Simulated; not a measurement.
The cell below belongs to a search over invented structures; it isn't taken from experiment.

Input and command of a plane-wave DFT calculation:

```yaml
crystal:
  lattice:
    - [3.9124264563, 0.0, 0.0]
    - [0.0, 3.9124264563, 0.0]
    - [0.0, 0.0, 6.3939797294]
  atoms:
    - { symbol: Si, position: [0.0, 0.0, 0.5] }
    - { symbol: Ru, position: [0.5, 0.5, 0.0] }
    - { symbol: Ru, position: [0.5, 0.0, 0.2845502453] }
    - { symbol: Ru, position: [0.0, 0.5, 0.2845502453] }
    - { symbol: Ru, position: [0.5, 0.0, 0.7154497547] }
    - { symbol: Ru, position: [0.0, 0.5, 0.7154497547] }
    - { symbol: Pd, position: [0.0, 0.0, 0.0] }
basis:
  ecutwfc: 420
kpoints:
  mp_grid: { grid: [8, 8, 6] }
hamiltonian:
  xc: pbe
scf:
  occupations: { method: gaussian, width: 0.1 }
output:
  forces: true
  stress: true
  eigenvalues: true
  write_density: true
  write_potential: true
  elf: true
  volumetric_format: npy
relax:
  adjacent_minimum: "off"
  f_tol: 0.01
  max_steps: 30
  cell: { stress_tol: 0.1, fix: [volume] }
```

```bash
dft run input.yaml --threads 1 --pin off --max-ram 2560MiB --backend cpu --events-out ev --progress --plain --runs-dir out
```

Processor: Intel(R) Xeon(R) Processor @ 2.50GHz (Skylake/Cascade Lake), 1 thread, on a host shared with other jobs.

Question: Estimate time, memory and problem size.

Answer: About 2.1 min, peak memory 0.58 GiB. It solves 62 bands at 60 k points (after reduction by symmetry) with about 1925 plane waves, in 21 SCF iterations over 3 ionic steps.
